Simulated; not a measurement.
**Structure relaxation of Te3Rh**

Computed with DFT PBE, scalar-relativistic, plane waves, PAW. Cutoff 420 eV, Γ-centred k mesh, Gaussian smearing, no spin polarisation in the final step.

The start puts Te3Rh on the Na3As structure type (P6_3/mmc, No. 194), with Rh in place of As, Te in place of Na, at a guessed volume.

```xyz
8
Lattice="5.5460 0.0000 0.0000 -2.7730 4.8030 0.0000 0.0000 0.0000 9.6890" Properties=species:S:1:pos:R:3 pbc="T T T"
Te    0.0000    0.0000    2.4222
Te    0.0000    0.0000    7.2667
Te    0.0000    3.2020    5.6516
Te    2.7730    1.6010    0.8071
Te    0.0000    3.2020    8.8819
Te    2.7730    1.6010    4.0374
Rh    0.0000    3.2020    2.4222
Rh    2.7730    1.6010    7.2667
```

Cell and atoms relax at zero pressure; the relaxation can't lower the symmetry of the start. After a coarse first stage the cell is made exact in the group found at 0.06 Å.

Formation energies are uncorrected and refer to the elements' standard structures at the same level.

(1) Which crystal results?

(2) What are its volume, energy, density and gap?

## Answers

(1) It keeps P6_3/mmc (No. 194). The result has the Na3As structure. Conventional cell: a = 5.082 Å, c = 9.028 Å. Around Te on Wyckoff site b (2 atoms of the primitive cell) lie 3 Rh at 2.93 Å; Te on Wyckoff site f (4 atoms of the primitive cell) is coordinated by 1 Rh at 2.71 Å and 3 Te at 3.07 Å (next Te at 3.44 Å); around Rh lie 2 Te at 2.71 Å, 3 Te at 2.93 Å and 6 Te at 3.44 Å.

Space group P6_3/mmc (No. 194). a = 5.082 Å, b = 5.082 Å, c = 9.028 Å, α = 90.00°, β = 90.00°, γ = 120.00°
```
atom site symmetry x y z
  Te    2b      -6m2  0.0000  0.0000  0.2500
  Te    4f       3m.  0.3333  0.6667  0.5507
  Rh    2c      -6m2  0.3333  0.6667  0.2500
```

(2) The volume per atom is 25.24 Å³ and the density is 7.99 g/cm³. The energy over the elements is 0.31 eV/atom. The gap on the 12×12×4 mesh is 0 eV (a metal).

The final run used a 12×12×4 mesh on its 8-atom cell and 0.10 eV smearing. The k mesh leaves about 4 meV/atom of noise in metals. Spin–orbit coupling is left out. Symmetry constrained the relaxation, so the result can be a saddle point.

Cost: 3 runs of about 4.6 core-minutes in all, on Intel Xeon 6975P-C (Granite Rapids) (shared hosts).